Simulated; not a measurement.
Lu₃Au: competing structures

Theory: DFT PBE, scalar-relativistic, plane waves, PAW. Settings: cutoff 420 eV, Γ-centred meshes spaced at most about 0.3 Å⁻¹, and about 0.25 Å⁻¹ or finer for metals (2π included), Gaussian smearing. No spin polarisation.

The zero of energy is the elements' standard structures at the same level; no fitted shifts are applied.

These are static total energies at zero pressure. Larger cells and other orderings weren't all tried, so the list isn't exhaustive. These runs have no spin–orbit coupling, which can matter for Au.

Invented guesses were relaxed alike, and ends that match in structure were merged. ΔE counts from the first row. Coordination counts all near atoms (those within 1.25 times the shortest distance at each site; a plus sign parts nearer from farther groups). The ends were matched against large subsets of the Crystallography Open Database and the Materials Project, so a missing match doesn't prove that a structure is unreported.

```
#        reached from          type and space group  atoms  Å³/atom    coordination  ΔE (meV/atom)  gap on mesh (eV)  in databases
1   V3Pt type (Pm-3n)          A15, Pm-3n (No. 223)      8     24.8  Lu 2+12, Au 12              0              0.00      no match
2  Li3Rh type (Fm-3m)  BiF3 (D0_3), Fm-3m (No. 225)      4     24.7  Lu 8+6, Au 8+6             72              0.00      no match
3         random cell               Im-3m (No. 229)      4     27.7      Lu 6, Au 6            536              0.00      no match
```

The lowest: Space group Pm-3n (No. 223), cubic, a = 5.830 Å. Around Lu lie 2 Lu at 2.91 Å, 4 Au at 3.26 Å and 8 Lu at 3.57 Å; Au is surrounded by 12 Lu at 3.26 Å. Its energy over the elements is −0.23 eV/atom. Whether it is stable depends on the other phases of the system, which aren't compared here. An observed structure of this formula, if there is one, may be missing.

Space group Pm-3n (No. 223). a = 5.830 Å, b = 5.830 Å, c = 5.830 Å, α = 90.00°, β = 90.00°, γ = 90.00°
```json
{"atom": "Lu", "site": "6c", "symmetry": "-4m.2", "x": "0.2500", "y": "0.0000", "z": "0.5000"}
{"atom": "Au", "site": "2a", "symmetry": "m-3.", "x": "0.0000", "y": "0.0000", "z": "0.0000"}
```

The second: Space group Fm-3m (No. 225), cubic, a = 7.342 Å. Lu on a site of symmetry -43m is surrounded by 4 Au at 3.18 Å, 4 Lu at 3.18 Å and 6 Lu at 3.67 Å; Lu on a site of symmetry m-3m is surrounded by 8 Lu at 3.18 Å and 6 Au at 3.67 Å; Au is surrounded by 8 Lu at 3.18 Å and 6 Lu at 3.67 Å. Counting all near atoms, the first has Lu 2+12, Au 12 and the second has Lu 8+6, Au 8+6. Cells relaxed within their symmetry can be saddle points. Some structure types and database cells were kept out of the candidates from the start, so a known form may be missing.
